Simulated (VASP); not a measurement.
The system is BaZn.

```xyz
2
Lattice="-2.0090 2.0090 3.2321 2.0090 -2.0090 3.2321 2.0090 2.0090 -3.2321" Properties=species:S:1:pos:R:3 pbc="T T T"
Ba    0.0000    0.0000    3.2321
Zn    0.0000    0.0000    0.0000
```

The cell was built by a generator and needn't be a form met in nature.

```yaml
Program: VASP 6.6.1
Task: relaxation of cell and atoms
Functional: BLYP
Dispersion: D3
Potentials_or_basis: VASP PAW PBE potentials, release 64 (Ba_sv, Zn)
Cutoff: 600 eV
k_mesh: 7 × 7 × 7
Occupations: gaussian, width 0.05 eV
Spin: spin-orbit coupling, no magnetisation
```

At the start: pressure 18.0 GPa; volume 26.09 Å³/atom.

Q: How do energy, volume and symmetry change on relaxing?

A: Over 5 steps the energy falls by 663.3 meV/atom and the volume is 42.87 Å³/atom (+64.3 %); space group Fm-3m (No. 225, to 0.05 Å).

The path:
| step | energy change (eV) | largest force (eV/Å) | pressure (GPa) | volume (Å³) |
| --- | --- | --- | --- | --- |
| 1 | 0.0000 | 0.0000 | 18.00 | 52.18 |
| 2 | -1.2877 | 0.0000 | 1.62 | 77.33 |
| 3 | -1.3159 | 0.0000 | 0.80 | 81.14 |
| 4 | -1.3212 | 0.0000 | -0.49 | 89.11 |
| 5 | -1.3266 | 0.0000 | -0.02 | 85.75 |

Final structure:
```xyz
2
Lattice="-2.4699 2.4699 3.5142 2.4699 -2.4699 3.5142 2.4699 2.4699 -3.5142" Properties=species:S:1:pos:R:3 pbc="T T T"
Ba    0.0000    0.0000    3.5142
Zn    0.0000    0.0000    0.0000
```

Caveat: the volume moved by over 15 % at a fixed basis, so the end points are rough; the PAW data sets were made with another functional, which shifts forces and pressure a little.

Time and hardware: the BLYP+D3 cell relaxation with spin-orbit coupling behind this (2 atoms in its input) needed 17 min (wall time) on one MPI rank of Intel Xeon Platinum 8559C (Emerald Rapids). Launch command: `mpirun -np 1 vasp_ncl > vasp.out`. The host was shared with other jobs.
